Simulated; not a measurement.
Put Li2S in P6_122 (No. 178): Li on 6b and 6a; S on 6b. The cell of Li2S is invented: 4-connected net, bridging atoms on its edges.

Theory: DFT PBE, scalar-relativistic, plane waves, PAW. Cutoff 420 eV, Γ-centred mesh, Gaussian smearing, no spin polarisation.

Formation energies are uncorrected and refer to the elements' standard structures at the same level.

Task: Which cell and coordinates does it relax to?

Result:

Space group P6_122 (No. 178). a = 10.365 Å, b = 10.365 Å, c = 9.850 Å, α = 90.00°, β = 90.00°, γ = 120.00°
| atom | site | symmetry | x | y | z |
| --- | --- | --- | --- | --- | --- |
| Li | 6b | ..2 | 0.3841 | 0.6159 | 0.4167 |
| Li | 6a | .2. | 0.3359 | 0.3359 | 0.1667 |
| S | 6b | ..2 | 0.2336 | 0.4672 | 0.2500 |

Li on its first site has 2 S at 2.26 Å; around Li on its second site lie 2 S at 2.26 Å; S has 4 Li at 2.26 Å. Another local minimum with the same sites may exist.

Task: And its energy and gap?

Result: The energy over the elements is −1.028 eV/atom and the gap on the 3×3×4 mesh of the 18-atom cell is 3.54 eV. A negative formation energy is needed for stability but isn't enough: competing phases decide.

The last run used Gaussian smearing of 0.02 eV. Kohn–Sham gaps at this level usually fall short of measured ones. The reference form of S is held partly by dispersion forces, which this level lacks. Symmetry constrained the relaxation, so the result can be a saddle point.

Wall-clock times with 18 atoms in the input, where recorded: PBE single point, 22 s; PBE cell relaxation, 3.9 min. They ran on one thread of Arm Neoverse V2. Launch command: `dft run input.yaml --threads 1 --pin off --max-ram 2560MiB --backend cpu --events-out ev --progress --plain --runs-dir out`. This isn't a like-for-like benchmark. The hosts were shared with other jobs. The program was a development build.
